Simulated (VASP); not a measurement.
Crystal: Ti2Sn.

```
Ti Sn
1.0
     5.11584    0.00000    0.00000
     0.00000    5.11584    0.00000
     0.00000    0.00000    5.11584
Ti Sn
4 2
Direct
  0.75000 0.75000 0.75000
  0.25000 0.25000 0.75000
  0.25000 0.75000 0.25000
  0.75000 0.25000 0.25000
  0.00000 0.00000 0.00000
  0.50000 0.50000 0.50000
```

The cell was built by a generator and needn't be a form met in nature.

* Program: VASP 6.6.1
* Task: relaxation of cell and atoms
* Functional: PBE
* Potentials or basis: VASP PAW PBE potentials, release 64 (Ti_sv, Sn_d)
* Cutoff: 520 eV
* k mesh: 4 × 4 × 4
* Occupations: gaussian, width 0.15 eV
* Spin: no spin polarisation

At the start: pressure 38.2 GPa; volume 22.32 Å³/atom.

Where does the relaxation end?

Over 5 steps the energy falls by 946.1 meV/atom and the volume is 33.74 Å³/atom (+51.2 %); space group Pn-3m (No. 224, to 0.05 Å).

The path:
```tsv
step	energy change (eV)	largest force (eV/Å)	pressure (GPa)	volume (Å³)
1	0.0000	0.0000	38.24	133.89
2	29.8143	0.0000	-11.48	265.88
3	-5.4164	0.0000	-2.86	209.51
4	-5.6705	0.0000	0.84	200.51
5	-5.6765	0.0000	-0.32	202.46
```

Final structure:
```cif
data_structure
_symmetry_space_group_name_H-M 'P 1'
_symmetry_Int_Tables_number 1
_cell_length_a 5.8720
_cell_length_b 5.8720
_cell_length_c 5.8720
_cell_angle_alpha 90.000
_cell_angle_beta 90.000
_cell_angle_gamma 90.000
_cell_volume 202.46
loop_
_atom_site_label
_atom_site_type_symbol
_atom_site_fract_x
_atom_site_fract_y
_atom_site_fract_z
_atom_site_occupancy
Ti1 Ti 0.75000 0.75000 0.75000 1
Ti2 Ti 0.25000 0.25000 0.75000 1
Ti3 Ti 0.25000 0.75000 0.25000 1
Ti4 Ti 0.75000 0.25000 0.25000 1
Sn1 Sn 0.00000 0.00000 0.00000 1
Sn2 Sn 0.50000 0.50000 0.50000 1
```

Caveat: the volume moved by over 15 % at a fixed basis, so the end points are rough.

Run time: the PBE cell relaxation behind this (6 atoms in its input) took 5.4 min on one MPI rank of Intel Xeon 6975P-C (Granite Rapids). The command was `mpirun -np 1 vasp_std > vasp.out`. The host was shared with other jobs, which can slow a run.
